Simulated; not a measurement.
# B on Li(100): change of the work function, part 3 of 5

Wanted: Δφ(θ) for B/Li(100), starting from the bridge site.

Plane-wave DFT, PBE-D3(BJ), built-in PAW.

So far, work function, upper face (eV): step 2 (the clean slab) 2.94; step 3 (46 atoms, coverage 0.111 ML, cell 3x3) 2.93.

### Step 4. The covered slab, k-mesh 5×5×1, coverage 0.25 ML

System of this step: Li20B (B/Li(100)). The cell holds 21 atoms: 20 Li and 1 B. Cell: a = 6.980 Å, b = 6.980 Å, c = 25.713 Å, α = 90.0°, β = 90.0°, γ = 90.0°. Vacuum lies along c.

Another coverage, to see how the dipoles act on each other as their distance changes.

File input.yaml:

```yaml
crystal:
  lattice:
    - [6.98, 0.0, 0.0]
    - [0.0, 6.98, 0.0]
    - [0.0, 0.0, 25.7132200435]
  atoms:
    - { symbol: Li, position: [0.0, 0.0, 0.3500145056] }
    - { symbol: Li, position: [0.25, 0.25, 0.4178784291] }
    - { symbol: Li, position: [0.0, 0.0, 0.477622653] }
    - { symbol: Li, position: [0.25, 0.25, 0.537550576] }
    - { symbol: Li, position: [0.0, 0.0, 0.6031652241] }
    - { symbol: Li, position: [0.0, 0.5, 0.3500145056] }
    - { symbol: Li, position: [0.25, 0.75, 0.4178784291] }
    - { symbol: Li, position: [0.0, 0.5, 0.477622653] }
    - { symbol: Li, position: [0.25, 0.75, 0.537550576] }
    - { symbol: Li, position: [0.0, 0.5, 0.6031652241] }
    - { symbol: Li, position: [0.5, 0.0, 0.3500145056] }
    - { symbol: Li, position: [0.75, 0.25, 0.4178784291] }
    - { symbol: Li, position: [0.5, 0.0, 0.477622653] }
    - { symbol: Li, position: [0.75, 0.25, 0.537550576] }
    - { symbol: Li, position: [0.5, 0.0, 0.6031652241] }
    - { symbol: Li, position: [0.5, 0.5, 0.3500145056] }
    - { symbol: Li, position: [0.75, 0.75, 0.4178784291] }
    - { symbol: Li, position: [0.5, 0.5, 0.477622653] }
    - { symbol: Li, position: [0.75, 0.75, 0.537550576] }
    - { symbol: Li, position: [0.5, 0.5, 0.6031652241] }
    - { symbol: B, position: [0.25, 0.0, 0.6499854944] }
kpoints:
  mp_grid: { grid: [5, 5, 1] }
hamiltonian:
  xc: pbe
  dispersion: d3bj
scf:
  occupations: { method: fermi_dirac, width: 0.1 }
  convergence: { dr2_threshold: 1.0e-08 }
efield:
  axis: 3
  dipole_correction: true
  ramp_position: 0.97
  ramp_width: 0.06
relax:
  f_tol: 0.02
  max_steps: 60
  constraints: [{ sites: [0, 1, 5, 6, 10, 11, 15, 16] }]
output:
  bader: true
  dos: { projected: true, e_range: [-8, 4] }
  write_potential: true
  write_density: true
  volumetric_format: npy
  elf: true
```

On the command line:

```sh
> dft run input.yaml --threads 4 --pin off --max-ram 6144MiB --backend cpu --events-out ev --progress --plain --runs-dir out
```

Numbers of over 12 decimals in the logs are rounded to 6 here.

What it wrote:

```text
[...]
Crystal: 21 atoms, lattice volume = 1252.758 Å³
Basis set: ecut = 420 eV, 24561 PW (Γ), exchange–correlation on 96×96×360 points (8 copies of the dense FFT grid, shifted against one another)
Bands: 53, of which v1, the nominal top of the filled ones, is band 32 counted from 1 (31 counted from 0)
Symmetry: 4 space group operations
[...]
k-points: 9 of 25
[...]
SCF iter   1: F=—  HF=-4245.467395 eV  |F-HF|=—  |Δ(HF+E_count)|=         —  Δρ=2.19e-3  dr2=5.53e-1  ethr=1.77e-3  p=-0.290 e·Å  D=-4.19e-2 V/Å  ΔV_dip=1.08 eV  dr2_dipole=8.22e-2  V_vac-E_F(+/−)=3.97/2.89 eV  ⟨swp⟩=14.7  Hψ=3249  notcnv=0  defer=7
[...]
SCF iter   9: F=-4245.449655 eV  HF=-4245.449655 eV  |F-HF|=5.39e-9  |Δ(HF+E_count)|=   4.94e-8  Δρ=2.19e-7  dr2=1.62e-9  ethr=1.59e-11  p=-0.284 e·Å  D=-4.11e-2 V/Å  ΔV_dip=1.06 eV  dr2_dipole=2.68e-11  V_vac-E_F(+/−)=4.07/3.01 eV  ⟨swp⟩=20.6  Hψ=2717  notcnv=0
SCF 1 converged in 9 iterations: F = -4245.449655 eV  dr2 = 1.62e-9
[...]
relax step   1: F+E_penalty+E_count = -4245.44965517 eV  Δ(F+E_penalty+E_count) = +0.000e0 eV  max|allowed force component| = 4.508e-1 eV/Å  Δτ_max = 0.0000 Å  (9 SCF iters, accepted)
[...]
SCF iter   9: F=-4245.742601 eV  HF=-4245.742601 eV  |F-HF|=1.50e-9  |Δ(HF+E_count)|=   2.45e-8  Δρ=2.39e-7  dr2=2.40e-9  ethr=1.59e-11  p=-0.245 e·Å  D=-3.53e-2 V/Å  ΔV_dip=0.91 eV  dr2_dipole=7.57e-11  V_vac-E_F(+/−)=3.94/3.03 eV  ⟨swp⟩=15.2  Hψ=2463  notcnv=0
SCF 2 converged in 9 iterations: F = -4245.742601 eV  dr2 = 2.40e-9
relax step   2: F+E_penalty+E_count = -4245.74260149 eV  Δ(F+E_penalty+E_count) = -2.929e-1 eV  max|allowed force component| = 6.731e-1 eV/Å  Δτ_max = 0.1992 Å  (9 SCF iters, accepted)
SCF iter   1: F=—  HF=-4246.008584 eV  |F-HF|=—  |Δ(HF+E_count)|=         —  Δρ=1.38e-3  dr2=8.06e-2  ethr=2.13e-3  p=-0.245 e·Å  D=-3.53e-2 V/Å  ΔV_dip=0.91 eV  dr2_dipole=9.95e-3  V_vac-E_F(+/−)=3.93/3.02 eV  ⟨swp⟩=3.8  Hψ=1190  notcnv=0  defer=14
[...]
SCF iter   9: F=-4245.995703 eV  HF=-4245.995703 eV  |F-HF|=1.80e-9  |Δ(HF+E_count)|=   3.29e-8  Δρ=2.82e-7  dr2=8.47e-9  ethr=1.59e-11  p=-0.206 e·Å  D=-2.97e-2 V/Å  ΔV_dip=0.76 eV  dr2_dipole=1.79e-9  V_vac-E_F(+/−)=3.80/3.04 eV  ⟨swp⟩=15.0  Hψ=2597  notcnv=0
SCF 3 converged in 9 iterations: F = -4245.995703 eV  dr2 = 8.47e-9
relax step   3: F+E_penalty+E_count = -4245.99570320 eV  Δ(F+E_penalty+E_count) = -2.531e-1 eV  max|allowed force component| = 8.404e-1 eV/Å  Δτ_max = 0.1949 Å  (9 SCF iters, accepted)
[... from here on, the SCF cycles and remarks between the steps are left out ...]
relax step   4: F+E_penalty+E_count = -4246.21179744 eV  Δ(F+E_penalty+E_count) = -2.161e-1 eV  max|allowed force component| = 9.686e-1 eV/Å  Δτ_max = 0.1900 Å  (9 SCF iters, accepted)
relax step   5: F+E_penalty+E_count = -4246.44052068 eV  Δ(F+E_penalty+E_count) = -2.287e-1 eV  max|allowed force component| = 8.546e-1 eV/Å  Δτ_max = 0.1949 Å  (8 SCF iters, accepted)
relax step   6: F+E_penalty+E_count = -4246.60048025 eV  Δ(F+E_penalty+E_count) = -1.600e-1 eV  max|allowed force component| = 5.305e-1 eV/Å  Δτ_max = 0.1949 Å  (8 SCF iters, accepted)
relax step   7: F+E_penalty+E_count = -4246.70569552 eV  Δ(F+E_penalty+E_count) = -1.052e-1 eV  max|allowed force component| = 3.219e-1 eV/Å  Δτ_max = 0.1948 Å  (8 SCF iters, accepted)
relax step   8: F+E_penalty+E_count = -4246.81723399 eV  Δ(F+E_penalty+E_count) = -1.115e-1 eV  max|allowed force component| = 3.287e-1 eV/Å  Δτ_max = 0.1951 Å  (8 SCF iters, accepted)
relax step   9: F+E_penalty+E_count = -4246.95051682 eV  Δ(F+E_penalty+E_count) = -1.333e-1 eV  max|allowed force component| = 3.881e-1 eV/Å  Δτ_max = 0.1955 Å  (8 SCF iters, accepted)
relax step  10: F+E_penalty+E_count = -4247.11358440 eV  Δ(F+E_penalty+E_count) = -1.631e-1 eV  max|allowed force component| = 4.475e-1 eV/Å  Δτ_max = 0.1960 Å  (8 SCF iters, accepted)
relax step  11: F+E_penalty+E_count = -4247.29889981 eV  Δ(F+E_penalty+E_count) = -1.853e-1 eV  max|allowed force component| = 4.671e-1 eV/Å  Δτ_max = 0.1925 Å  (8 SCF iters, accepted)
relax step  12: F+E_penalty+E_count = -4247.46956197 eV  Δ(F+E_penalty+E_count) = -1.707e-1 eV  max|allowed force component| = 3.612e-1 eV/Å  Δτ_max = 0.1955 Å  (8 SCF iters, accepted)
relax step  13: F+E_penalty+E_count = -4247.59760015 eV  Δ(F+E_penalty+E_count) = -1.280e-1 eV  max|allowed force component| = 1.812e-1 eV/Å  Δτ_max = 0.1942 Å  (8 SCF iters, accepted)
relax step  14: F+E_penalty+E_count = -4247.67888845 eV  Δ(F+E_penalty+E_count) = -8.129e-2 eV  max|allowed force component| = 1.002e-1 eV/Å  Δτ_max = 0.1951 Å  (8 SCF iters, accepted)
relax step  15: F+E_penalty+E_count = -4247.73843048 eV  Δ(F+E_penalty+E_count) = -5.954e-2 eV  max|allowed force component| = 1.172e-1 eV/Å  Δτ_max = 0.1960 Å  (8 SCF iters, accepted)
relax step  16: F+E_penalty+E_count = -4247.78137180 eV  Δ(F+E_penalty+E_count) = -4.294e-2 eV  max|allowed force component| = 8.390e-2 eV/Å  Δτ_max = 0.1948 Å  (8 SCF iters, accepted)
relax step  17: F+E_penalty+E_count = -4247.81639181 eV  Δ(F+E_penalty+E_count) = -3.502e-2 eV  max|allowed force component| = 6.136e-2 eV/Å  Δτ_max = 0.1986 Å  (8 SCF iters, accepted)
relax step  18: F+E_penalty+E_count = -4247.84308908 eV  Δ(F+E_penalty+E_count) = -2.670e-2 eV  max|allowed force component| = 6.968e-2 eV/Å  Δτ_max = 0.1991 Å  (8 SCF iters, accepted)
relax step  19: F+E_penalty+E_count = -4247.85407384 eV  Δ(F+E_penalty+E_count) = -1.098e-2 eV  max|allowed force component| = 7.171e-2 eV/Å  Δτ_max = 0.1902 Å  (8 SCF iters, accepted)
SCF iter   1: F=—  HF=-4247.861028 eV  |F-HF|=—  |Δ(HF+E_count)|=         —  Δρ=8.28e-4  dr2=4.45e-2  ethr=6.29e-4  p=-0.012 e·Å  D=-1.73e-3 V/Å  ΔV_dip=0.04 eV  dr2_dipole=1.23e-3  V_vac-E_F(+/−)=2.94/2.89 eV  ⟨swp⟩=2.0  Hψ=871  notcnv=0  defer=17
[...]
SCF iter   7: F=-4247.856489 eV  HF=-4247.856489 eV  |F-HF|=1.41e-8  |Δ(HF+E_count)|=   8.27e-8  Δρ=5.00e-7  dr2=8.80e-9  ethr=1.59e-11  p=-0.012 e·Å  D=-1.76e-3 V/Å  ΔV_dip=0.05 eV  dr2_dipole=2.65e-10  V_vac-E_F(+/−)=2.93/2.88 eV  ⟨swp⟩=12.8  Hψ=2443  notcnv=0
SCF 20 converged in 7 iterations: F = -4247.856489 eV  dr2 = 8.80e-9
relax step  20: F+E_penalty+E_count = -4247.85648914 eV  Δ(F+E_penalty+E_count) = -2.415e-3 eV  max|allowed force component| = 1.273e-2 eV/Å  Δτ_max = 0.0347 Å  (7 SCF iters, accepted)
[...]
SCF converged after 7 iterations
Free energy (F): -4247.856489 eV
[...]
Internal energy: -4247.531379 eV  (E = F + TS)
E sigma→0 (E₀):  -4247.693934 eV
Entropy (-TS):   -0.325110 eV (-15.481 meV/atom)
Fermi energy:    -1.509001 eV
Dipole field:    D = -0.001751 V/Å  (p = -0.012121 e·Å, saw-weighted, corrected)
Work function:   Φ+ = 2.9291 eV   Φ− = 2.8841 eV
[...]
--- Forces (eV/Å), atoms counted from 1 ---
  atom   1  Li    -0.02105954     0.00000000    -0.02071892
  atom   2  Li     0.00000000    -0.20616423     0.24588470
  atom   3  Li    -0.00923889     0.00000000     0.00049334
  atom   4  Li     0.00000000     0.01157149    -0.00541155
  atom   5  Li    -0.00299283     0.00000000    -0.00358661
  atom   6  Li     0.00406139     0.00000000     0.05022178
  atom   7  Li     0.00000000     0.20616423     0.24588470
  atom   8  Li     0.00111844     0.00000000    -0.00056848
  atom   9  Li     0.00000000    -0.01157149    -0.00541155
  atom  10  Li    -0.01273313     0.00000000     0.00718700
  atom  11  Li     0.02105954     0.00000000    -0.02071892
  atom  12  Li     0.00000000     0.07749538    -0.27412190
  atom  13  Li     0.00923889     0.00000000     0.00049334
  atom  14  Li     0.00000000    -0.00061588    -0.00149425
  atom  15  Li     0.00299283     0.00000000    -0.00358661
  atom  16  Li    -0.00406139     0.00000000     0.05022178
  atom  17  Li     0.00000000    -0.07749538    -0.27412190
  atom  18  Li    -0.00111844     0.00000000    -0.00056848
  atom  19  Li     0.00000000     0.00061588    -0.00149425
  atom  20  Li     0.01273313     0.00000000     0.00718700
  atom  21  B      0.00000000     0.00000000     0.00416533
  max |Σ_I F_I| component: 6.44e-5 eV/Å
--- Band table (eV; the first three rows and the last of 9) ---
  k-point 0: bands = [... 28 lower, -1.9885, -1.7589, -1.7089, -1.6634, -1.3909, -1.2524, -1.2126, -1.0138, ... 17 higher]
  k-point 1: bands = [... 28 lower, -1.9236, -1.9078, -1.7834, -1.5399, -1.4193, -1.3010, -1.1674, -0.9903, ... 17 higher]
  k-point 2: bands = [... 28 lower, -2.0849, -2.0845, -1.6730, -1.5535, -1.4855, -1.1289, -1.1002, -0.9626, ... 17 higher]
  k-point 8: bands = [... 28 lower, -2.3122, -1.8215, -1.6732, -1.5141, -1.2283, -1.1187, -0.7072, -0.5091, ... 17 higher]
--- Relaxed structure (20 steps of the walk, 20 accepted, 0 SCFs on fresh bases) ---
  F+E_penalty+E_count = -4247.85648914 eV   max|allowed force component| = 1.273e-2 eV/Å
  atoms:
    - { symbol: Li, position: [0.0, 0.0, 0.350015] }
    - { symbol: Li, position: [0.25, 0.25, 0.4178784291] }
    - { symbol: Li, position: [-0.012693, 0.0, 0.469972] }
    - { symbol: Li, position: [0.25, 0.294069, 0.533064] }
    - { symbol: Li, position: [0.032748, 0.0, 0.580647] }
    - { symbol: Li, position: [0.0, 0.5, 0.350015] }
    - { symbol: Li, position: [0.25, 0.75, 0.4178784291] }
    - { symbol: Li, position: [-0.00864014, 0.5, 0.473569] }
    - { symbol: Li, position: [0.25, 0.705931, 0.533064] }
    - { symbol: Li, position: [-0.010198, 0.5, 0.602757] }
    - { symbol: Li, position: [0.5, 0.0, 0.350015] }
    - { symbol: Li, position: [0.75, 0.25, 0.4178784291] }
    - { symbol: Li, position: [0.512693, 0.0, 0.469972] }
    - { symbol: Li, position: [0.75, 0.255994, 0.533619] }
    - { symbol: Li, position: [0.467252, 0.0, 0.580647] }
    - { symbol: Li, position: [0.5, 0.5, 0.350015] }
    - { symbol: Li, position: [0.75, 0.75, 0.4178784291] }
    - { symbol: Li, position: [0.508640, 0.5, 0.473569] }
    - { symbol: Li, position: [0.75, 0.744006, 0.533619] }
    - { symbol: Li, position: [0.510198, 0.5, 0.602757] }
    - { symbol: B, position: [0.25, 0.0, 0.512537] }
--- Bader charges: 21 sites ---
  site symbol  charge [e]  shift [e] shared [e]
     0     Li      0.7681     0.0039    -0.0138
     1     Li      0.7880     0.0002     0.3644
     2     Li      0.7926     0.0003     0.3389
     3     Li      0.7794     0.0003     0.4233
     4     Li      0.7953     0.0004     0.7533
     5     Li      0.7708     0.0036     0.0065
     6     Li      0.7880     0.0002     0.3644
     7     Li      0.7846     0.0003     0.0636
     8     Li      0.7794     0.0003     0.4232
     9     Li      0.7623     0.0007    -0.1217
    10     Li      0.7681     0.0039    -0.0138
    11     Li      0.7715     0.0003     0.0033
    12     Li      0.7926     0.0003     0.3389
    13     Li      0.7573     0.0004     0.2326
    14     Li      0.7953     0.0004     0.7533
    15     Li      0.7708     0.0036     0.0065
    16     Li      0.7715     0.0003     0.0033
    17     Li      0.7846     0.0003     0.0636
    18     Li      0.7573     0.0004     0.2325
    19     Li      0.7623     0.0007    -0.1217
    20      B     -4.1004     0.0022    -4.1004
  maxima off the nuclei: 6, with 11.4397 electrons
[...]
charge, to which what the maxima have on the atom's side is counted
  estimated error of the sums over rays = 5.8e-4 e
```

It took 11 min on 4 threads of Arm Neoverse N1, shared host; peak memory 1.9 GiB.

The steps of the relaxation:

```tsv
step	energy less that of the first step (eV)	largest force component (eV/Å)
1	0.0000	0.4508
2	-0.2929	0.6731
3	-0.5460	0.8404
4	-0.7621	0.9686
5	-0.9909	0.8546
6	-1.1508	0.5305
7	-1.2560	0.3219
8	-1.3676	0.3287
9	-1.5009	0.3881
10	-1.6639	0.4475
11	-1.8492	0.4671
12	-2.0199	0.3613
13	-2.1479	0.1812
14	-2.2292	0.1002
15	-2.2888	0.1172
16	-2.3317	0.0839
17	-2.3667	0.0614
18	-2.3934	0.0697
19	-2.4044	0.0717
20	-2.4068	0.0127
```

Forces are held to the 4 operations that the run works with; a distortion that breaks them can't arise in this run.

The atoms that moved most (Å):

```tsv
atom	dx	dy	dz	length
B21	0.000	0.000	-3.534	3.534
Li15	-0.229	0.000	-0.579	0.622
Li5	0.229	0.000	-0.579	0.622
Li9	0.000	-0.308	-0.115	0.329
Li4	0.000	0.308	-0.115	0.329
Li13	0.089	0.000	-0.197	0.216
Li3	-0.089	0.000	-0.197	0.216
Li8	-0.060	0.000	-0.104	0.120
```

Final coordinates:

```
Li B
1.0
     6.98000    0.00000    0.00000
     0.00000    6.98000    0.00000
     0.00000    0.00000   25.71322
Li B
20 1
Direct
  0.00000 0.00000 0.35001
  0.25000 0.25000 0.41788
  0.98731 0.00000 0.46997
  0.25000 0.29407 0.53306
  0.03275 0.00000 0.58065
  0.00000 0.50000 0.35001
  0.25000 0.75000 0.41788
  0.99136 0.50000 0.47357
  0.25000 0.70593 0.53306
  0.98980 0.50000 0.60276
  0.50000 0.00000 0.35001
  0.75000 0.25000 0.41788
  0.51269 0.00000 0.46997
  0.75000 0.25599 0.53362
  0.46725 0.00000 0.58065
  0.50000 0.50000 0.35001
  0.75000 0.75000 0.41788
  0.50864 0.50000 0.47357
  0.75000 0.74401 0.53362
  0.51020 0.50000 0.60276
  0.25000 0.00000 0.51254
```

This step gave:

```
energy at zero smearing        : -4247.6939 eV
work function, upper face      : 2.929 eV
work function, lower face      : 2.884 eV
dipole along the normal        : -0.01212 e·Å
step between the vacuum levels : 0.04502 eV
```

The density of states has structure finer than the step of the table below, so its rows give means over 0.25 eV, whole bins alone (the curve runs from -8 to 1.98 eV). Peaks (eV: height): -5.770: 92.4, -2.320: 36.3, -1.380: 36.5, 0.390: 45.8, 1.320: 19.1, 1.740: 18.6, 1.950: 23.9.

The density of states by energy, zero at the Fermi level; means over each step:

energy (eV), density of states (states/eV a cell) and a bar:
```
    -6.00        0.0 
    -5.75       11.1 ##########################
    -5.50        0.0 
    -5.25        0.0 
    -5.00        0.0 
    -4.75        0.0 
    -4.50        0.0 
    -4.25        0.0 
    -4.00        0.0 
    -3.75        0.0 
    -3.50        0.0 
    -3.25        0.0 
    -3.00        3.6 ########
    -2.75        4.1 #########
    -2.50        0.4 #
    -2.25        7.1 ################
    -2.00        4.6 ###########
    -1.75        5.0 ############
    -1.50        9.6 ######################
    -1.25        6.3 ###############
    -1.00        8.9 #####################
    -0.75        9.4 ######################
    -0.50        8.2 ###################
    -0.25        9.5 ######################
     0.00        9.4 ######################
     0.25       13.0 ##############################
     0.50       11.4 ##########################
     0.75       11.4 ##########################
     1.00        8.3 ###################
     1.25       10.2 ########################
     1.50        9.1 #####################
     1.75        7.8 ##################
```

Projected DOS per atom over height of the atomic layer and energy from the Fermi level. Layers: Li4 Li4 Li4 B Li4 Li2 Li2 from below.

Ten even steps from '_' (0.0 states/eV) to '@' (2.1 states/eV), each cell a mean:
```
______==__..__
______==______
..____--......
......--......
......##......
::....##..__::
::....%%......
......%%......
__....==..__..
__..__::..____
__........____
______________
______________
______________
______________
______________
______--______
______@@______
______________
______________
______________
______________
```
Columns: height of the atomic layer (Å) from 9 to 15.5 (not evenly spaced); rows upwards: energy from the Fermi level (eV) from -7.96 to 1.95.

Electrostatic potential energy in the ca plane at fractional y = 0.000, with atoms of Li and B within 0.2 Å of it. With pseudopotentials it is smooth inside the atoms' cores, unlike the true potential.

Ten even steps from '0' (-31 eV) to '9' (2 eV), each cell a mean:
```
99999999986102789983004899863368999999999999
99999999988656899987447999987889999999999999
99999999998888999998889999999999999999999999
99999999999999999999999999999999999999999999
99999999999999999999999999999999999999999999
99999999999999999999999999999999999999999999
99999999998888999998889999999999999999999999
99999999988546899986447899987789999999999999
99999999986102689983004899852368999999999999
99999999985001689984004899820048999999999999
99999999987324799987447899830048999999999999
99999999998778899999888888874578999999999999
99999999999999999999985226898889999999999999
99999999999999999999982002899999999999999999
99999999999999999999982002899999999999999999
99999999999999999999986226898889999999999999
99999999998777899999888888874578999999999999
99999999987314799987447899830048999999999999
99999999985001689983004899820048999999999999
```
Columns run along c (16.0 Å, from fractional 0.18 to 0.80 of the cell; values clipped at the 3rd and 97th percentile), rows up along a (7.0 Å). Atoms in or near the plane, at fractional coordinates: Li at (0.35, 0.00), Li at (0.47, 0.99), Li at (0.58, 0.03), Li at (0.35, 0.50), Li at (0.47, 0.51), Li at (0.58, 0.47), B at (0.51, 0.25).

Valence density in the ca plane at fractional y = 0.000, with atoms of Li and B within 0.2 Å of it. It is the smooth field of the valence electrons, not physical close to the nuclei.

Ten steps, logarithmic in the rise over the least value, from '0' (0.0 e/Å³) to '9' (7.4 e/Å³), each cell a mean:
```
00000000001786211115994111125410000000000000
00000000000232111112441111111100000000000000
00000000000011111111111111111000000000000000
00000000000001111111111111111000000000000000
00000000000001111111111111111000000000000000
00000000000001111111111111111000000000000000
00000000000011111111111111111000000000000000
00000000000242111112551111111100000000000000
00000000001796211115994111136520000000000000
00000000001897211115994111169840000000000000
00000000001564111112552222259840000000000000
00000000000111111111123333224310000000000000
00000000000011111111234444321100000000000000
00000000000011111111234444321100000000000000
00000000000011111111234444321100000000000000
00000000000011111111234444321100000000000000
00000000000111111111223333224410000000000000
00000000001564111112552222259840000000000000
00000000002897211115994111169840000000000000
```
Columns run along c (16.0 Å, from fractional 0.18 to 0.80 of the cell), rows up along a (7.0 Å). Atoms in or near the plane, at fractional coordinates: Li at (0.35, 0.00), Li at (0.47, 0.99), Li at (0.58, 0.03), Li at (0.35, 0.50), Li at (0.47, 0.51), Li at (0.58, 0.47), B at (0.51, 0.25).

ELF in the ca plane at fractional y = 0.000, with atoms of Li and B within 0.2 Å of it. It is the smooth field of the valence electrons, not physical close to the nuclei.

Ten even steps from '0' (0.00 × 1e-1) to '9' (9.82 × 1e-1), each cell a mean:
```
00000000000895036403992033104400111000000000
00000001100120157520220144310002332100000000
00000011221112577752112455654455543110000000
00000012345556777777656666777777653210000000
00000012345677777778777666778877653210000000
00000012345556777777656666777777653210000000
00000011221002577752101355554455543110000000
00000001100120157520330134300002332100000000
00000000001895036403992033115400111000000000
00000001001997025303981144049940000000000000
00000011100462035310221576128830000000000000
00000012220000255421136787512100000000000000
00000013455445665445677567852112210000000000
00000123567787765446785116887654311000000000
00000123567777765446786116887554311000000000
00000013454445665444677567752111110000000000
00000012220000255421136787512200000000000000
00000011100462035310221576139930000000000000
00000001001997025303992144049940000000000000
```
Columns run along c (16.0 Å, from fractional 0.18 to 0.80 of the cell), rows up along a (7.0 Å). Atoms in or near the plane, at fractional coordinates: Li at (0.35, 0.00), Li at (0.47, 0.99), Li at (0.58, 0.03), Li at (0.35, 0.50), Li at (0.47, 0.51), Li at (0.58, 0.47), B at (0.51, 0.25).

The relaxation took 20 steps and lowered the energy by 2.4 eV; the largest force on the free atoms ends at 0.013 eV/Å.

By hand: a sheet of dipoles makes a step −p/(ε₀A) in the electron's potential. With e/ε₀ = 180.95 V·Å, p = -0.01212 e·Å and A = 48.72 Å², that is −180.95 × (-0.01212) / 48.72 = +0.045 eV, and the two vacuum levels of the run differ by +0.045 eV.

The covered face has 2.93 eV, -0.01 eV against the clean one; the bare back face has moved by -0.04 eV, a measure of how thin the slab is. The added atoms end 2.3 Å under the highest substrate atom on average, so this is no overlayer any more.

(Continued in part 4 of 5.)

[Logs are printed without paths, hosts, clocks, repeated set-up lines and the standing remarks that a program may print on its own settings, such as how far it seeks lower states.]

[Hosts, paths, dates, database ids (printed as entryN), source tags and the programs' standing remarks are cut or masked in the printed files.]

[Maps of the electrostatic potential energy from the program leave out the sawtooth potential of an applied field or a dipole correction, so their vacuum need not be flat; planar profiles and work functions include it.]

[The density of states shown here was stored with 400 of the rows of the run's finer table, so its peaks can read low, often by over a quarter, or be missed, and its means over a window can be off by a tenth or more.]
